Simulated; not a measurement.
An input (plane waves, PAW) for fluorite-structured ZrO₂ that has something wrong with it:

```yaml
crystal:
  lattice:
    - [0.0, 2.544643257, 2.544643257]
    - [2.544643257, 0.0, 2.544643257]
    - [2.544643257, 2.544643257, 0.0]
  atoms:
    - { symbol: Zr, position: [0.0, 0.0, 0.0], spin: 2.0 }
    - { symbol: O, position: [0.25, 0.25, 0.25] }
    - { symbol: O, position: [0.75, 0.75, 0.75] }
basis:
  ecutwfc: 500
  ecutrho_ratio: 4
kpoints:
  mp_grid: { grid: [8, 8, 8] }
hamiltonian:
  xc: r2scan
scf:
  occupations: { method: gaussian, width: 0.05 }
  max_iter: 50
output:
  forces: true
  stress: true
```

Launched as:
```sh
dft run input.yaml --threads 4 --pin off --max-ram 7168MiB --backend cpu --events-out ev --progress --plain --runs-dir out
```

**Question.** What is wrong with it?

**Answer.** A moment without spin polarisation. Against the sound input: crystal.atoms[0].spin: 2.0 (the cap on iterations is only a precaution).

What the program printed:

```
Error: inconsistent input (magnetization.spin_polarized): false but per-atom `spin:`, `per_species`, `initial_magnetization`, `magnetic_field`, or `spin_locking` is set
```

The input was refused before any iteration. Cost: 0.02 s on 4 threads of Arm Neoverse V2 (shared host), peak memory 0.03 GiB. The run before the change (r²SCAN, 500 eV, 8×8×8 mesh) gave:

```tsv
run	P (GPa)	gap on the mesh (eV)	cell moment (μB)	largest force component (eV/Å)
sound	0.0	3.89	–	0.000
```

The start was a prototype's sites filled with these elements; the Crystallography Open Database holds the compound in this structure.

Of that run: Semilocal functionals underestimate band gaps, commonly by a third or more.
